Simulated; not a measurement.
Which arrangement of a defect in cubic perovskite KZnF3 is lowest?

Calculated with an electronic-structure code (density functional theory, PAW, plane waves); no spin–orbit coupling unless a column names it. Supercell K8AgZn8F24, charge 0, a = 8.105 Å, b = 8.105 Å, c = 8.105 Å, α = 90.00°, β = 90.00°, γ = 90.00°, the single k point (¼, ¼, ¼). All starts hold the same atoms, so total energies compare directly. Each was relaxed with PBEsol in a fixed cell; other functionals are single points on PBEsol atoms.

Starts (places in fractions of the cell):
- start 1: Ag started on a Zn site and Zn started in the widest void, 2.87 Å apart at the start at (0.250, 0.250, 0.250; 0.500, 0.250, 0.500)
- start 2: Ag started at a second open point at (0.250, 0.500, 0.500)
- start 3: an added Ag started as a split pair with a Zn atom at (0.250, 0.250, 0.250)
- start 4: Ag started in the widest void at (0.500, 0.750, 0.500)
- start 5: Ag started on a F site and F started in the widest void, 2.03 Å apart at the start at (0.250, 0.250, 0.500; 0.250, 0.500, 0.500)
- start 6: Ag started midway between two neighbours at (0.375, 0.375, 0.500)

Problem. Which start is likely to end lowest, and by about how much?

Solution. PBEsol: start 2, start 3, start 6 (one structure), by 0.00 eV over the next; HSE06: start 2, start 3, start 6 (one structure), by 0.01 eV over the next.

```tsv
start	PBEsol energy above the lowest (eV)	HSE06 energy above the lowest (eV)	moment (μB, PBEsol)	nearest atoms at the end (Å)
start 1	1.14	1.22	1.0	F 2.22, F 2.29, F 2.29, F 2.38
start 2	0.00	0.00	1.0	F 2.31, F 2.33, F 2.34, Zn 2.52
start 3	0.00	0.00	1.0	F 2.31, F 2.33, F 2.35, Zn 2.53
start 4	0.07	0.01	1.0	F 2.41, F 2.42, F 2.42, F 2.43
start 5	0.00	0.01	1.0	F 2.28, F 2.32, F 2.34, Zn 2.46
start 6	0.00	0.00	1.0	F 2.31, F 2.33, F 2.34, Zn 2.52
```

The functionals agree on the lowest. The two lowest structures lie within 0.01 eV by HSE06, inside the errors of such a cell. In start 1, start 3 an atom moved over 1.2 Å, so the end is another structure than the start's name says.

Nearest atoms count from the first placed atom, else from the first vacant site. Each end is a point of small forces, not tested as a minimum, and a lower structure may exist that no start reached. The ideal cubic host may itself distort, and open points of one kind can be equal by symmetry.

Wall times with 41 atoms in the input: PBEsol relaxation (6 runs), 21 s to 2.3 min each; HSE06 single point (6 runs), 69 s to 3.9 min each. They ran on 8 threads of various AMD EPYC, Arm Neoverse and Intel Xeon processors. Launch command: `dft run in.yaml --threads 8 --pin off --max-ram 13300MiB --runs-dir r --events-out ev --progress --plain`. This isn't a like-for-like benchmark. The machines were shared, so the times are rough. The program was a development build.
